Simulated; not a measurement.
InSb3: competing structures

Theory: DFT PBE, scalar-relativistic, plane waves, PAW. All cells share a 420 eV cutoff and Γ-centred k meshes spaced at most about 0.3 Å⁻¹ (about 0.25 or finer for metals, 2π included). No spin polarisation.

The zero of energy is the elements' standard structures at the same level; no fitted shifts are applied.

Temperature and zero-point effects are left out. The comparison covers the computed candidates alone. The k mesh leaves some 4 meV/atom of noise in the energy of each metallic cell. Weakly bound directions are ill-defined at this level, which has no dispersion term (P4/mmm), and this can change margins and order among such cells. Spin–orbit coupling, which can matter for Sb, is left out.

Invented guesses and database cells were relaxed alike, and ends that match in structure were merged. ΔE counts from the first row. Coordination counts Sb atoms around In (those within 1.25 times the shortest such distance or 1.15 times the sum of covalent radii, 1.27 where that leaves under three; a plus sign parts nearer from farther groups; the shortest distance is added where it exceeds 1.18 times the sum of covalent radii). The ends were matched against large subsets of the Crystallography Open Database and the Materials Project, so a missing match doesn't prove that a structure is unreported.

```tsv
#	reached from	type and space group	atoms	Å³/atom	coordination	ΔE (meV/atom)	gap on mesh (eV)	in databases
1	Ni3Sn (D0_19) type (P6_3/mmc)	Ni3Sn (D0_19), P6_3/mmc (No. 194)	8	28.7	In 12 from 3.4 Å	0	0.00	no match
2	a Materials Project cell	BiF3 (D0_3), Fm-3m (No. 225)	4	27.2	In 8+6	2	0.00	Materials Project
3	anti-Na3As type (P6_3/mmc)	P6_3/mmc (No. 194)	8	30.8	In 3	11	0.00	no match
4	a Materials Project cell	Cu3Au (L1_2), Pm-3m (No. 221)	4	27.9	In 12 from 3.4 Å	13	0.00	Materials Project
5	TiAl3 (D0_22) type (I4/mmm)	TiAl3 (D0_22), I4/mmm (No. 139)	4	28.0	In 4+8	27	0.00	no match
6	random cell	P4/mmm (No. 123)	4	29.1	In 2	34	0.00	no match
7	anti-Li3N type (P6/mmm)	anti-Li3N, P6/mmm (No. 191)	4	37.2	In 2+6	475	0.00	no match
```

The first two are tied within the noise. The first: Space group P6_3/mmc (No. 194), hexagonal, a = 6.828 Å, c = 5.680 Å. In is surrounded by 12 Sb at 3.42–3.55 Å; Sb has 2 Sb at 3.14 Å, 4 Sb at 3.37 Å, 4 In at 3.42–3.55 Å and 2 Sb at 3.69 Å. Its energy over the elements is +0.17 eV/atom. A positive value: parting into the elements would lower its energy. It is an invented cell; the lowest one relaxed from a database has the BiF3 (D0_3) type, space group Fm-3m (No. 225) and lies 2 meV/atom higher.

```yaml
crystal:
  lattice:
    - [6.82815, 0.00000, 0.00000]
    - [-3.41407, 5.91335, 0.00000]
    - [0.00000, 0.00000, 5.67967]
  atoms:
    - { symbol: In, position: [0.33333, 0.66667, 0.25000] }
    - { symbol: In, position: [0.66667, 0.33333, 0.75000] }
    - { symbol: Sb, position: [0.84687, 0.69373, 0.25000] }
    - { symbol: Sb, position: [0.15313, 0.84687, 0.75000] }
    - { symbol: Sb, position: [0.30627, 0.15313, 0.25000] }
    - { symbol: Sb, position: [0.15313, 0.30627, 0.75000] }
    - { symbol: Sb, position: [0.84687, 0.15313, 0.25000] }
    - { symbol: Sb, position: [0.69373, 0.84687, 0.75000] }
```

The second: Space group Fm-3m (No. 225), cubic, a = 7.580 Å. Around In lie 8 Sb at 3.28 Å and 6 Sb at 3.79 Å; Sb on a site of symmetry -43m has 4 In at 3.28 Å, 4 Sb at 3.28 Å and 6 Sb at 3.79 Å; Sb on a site of symmetry m-3m has 8 Sb at 3.28 Å and 6 In at 3.79 Å. Counting Sb atoms around In, the first has In 12 from 3.4 Å and the second has In 8+6. Cells relaxed within their symmetry can be saddle points. Some types were kept out of the candidates beforehand, so the set may lack a known form.
